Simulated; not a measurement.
This is a field-response calculation (clamped ions) with a plane-wave code on AlGa2P3 as one 6-atom ordering (I-4m2) on the zincblende lattice; the level of theory is r2SCAN. Cell and atoms come from a relaxation with r2SCAN.

```yaml
crystal:
  lattice:
    - [-1.9311813881, 1.9311813881, 8.1877617382]
    - [1.9311813881, -1.9311813881, 8.1877617382]
    - [1.9311813881, 1.9311813881, -8.1877617382]
  atoms:
    - { symbol: Al, position: [0.0, 0.0, 0.0] }
    - { symbol: P, position: [0.416565912, 0.916565912, 0.5] }
    - { symbol: Ga, position: [0.3330985188, 0.3330985188, 0.0] }
    - { symbol: P, position: [0.75, 0.25, 0.5] }
    - { symbol: Ga, position: [0.6669014812, 0.6669014812, 0.0] }
    - { symbol: P, position: [0.083434088, 0.583434088, 0.5] }
kpoints:
  mp_grid: { grid: [8, 8, 8] }
hamiltonian:
  xc: r2scan
scf:
  occupations: { method: fixed }
dielectric: {}
```

Run as `dft run input.yaml --threads 4 --pin off --max-ram 6451MiB --backend cpu --events-out ev --progress --plain --runs-dir out`. It ended after 4.6 min on 4 threads of Arm Neoverse V2 (shared host); peak host memory 5.6 GiB.

The job was stopped at its time limit. The log, abridged, up to there:
```
Functional definition: r2SCAN
Crystal: 6 atoms, lattice volume = 122.144 Å³
Basis set: ecut = 500 eV, 3097 PW (Γ)
Bands: 28, of which v1, the nominal top of the filled ones, is band 22 counted from 1 (21 counted from 0)
Symmetry: 8 space group operations
k-points: 150 of 512 (irreducible under 2 space group operations, time reversal used)
preconditioner: auto → Resta (q_TF=auto, 2.301 Å⁻¹)  ε∞=3.6  [ℏωp=22.3 eV]
SCF iter   1: HF=-10401.975225 eV  Δρ=7.08e-3  dr2=4.55e-2
SCF iter   2: HF=-10402.020824 eV  Δρ=2.13e-3  dr2=4.70e-3
SCF iter   3: HF=-10402.019613 eV  Δρ=1.77e-3  dr2=2.37e-3
SCF iter   4: HF=-10402.019678 eV  Δρ=2.64e-4  dr2=9.46e-5
SCF iter   5: HF=-10402.019678 eV  Δρ=6.77e-5  dr2=5.27e-6
SCF iter   6: HF=-10402.019682 eV  Δρ=1.46e-5  dr2=6.59e-7
SCF iter   7: HF=-10402.019709 eV  Δρ=4.44e-6  dr2=4.26e-8
SCF iter   8: HF=-10402.019709 eV  Δρ=9.26e-7  dr2=1.28e-9
SCF iter   9: HF=-10402.019709 eV  Δρ=1.99e-7  dr2=7.41e-11
SCF 1 converged in 9 iterations: F = -10402.019709 eV  dr2 = 7.41e-11
NSCF: frozen V_eff on 2 k-points
DFPT response loops at Γ: preconditioner auto → Resta (q_TF=auto, 2.301 Å⁻¹)  ε∞=5.6 (no band partly filled) […]
```

Question: Where did the run stand, and what was left?

Answer: The ground state had converged, and the run stood in the linear-response loops, which solve one problem for each independent perturbation on the whole mesh.

The cell comes from a prototype generator: it can be a known phase or a hypothetical one. Spin polarisation is off.
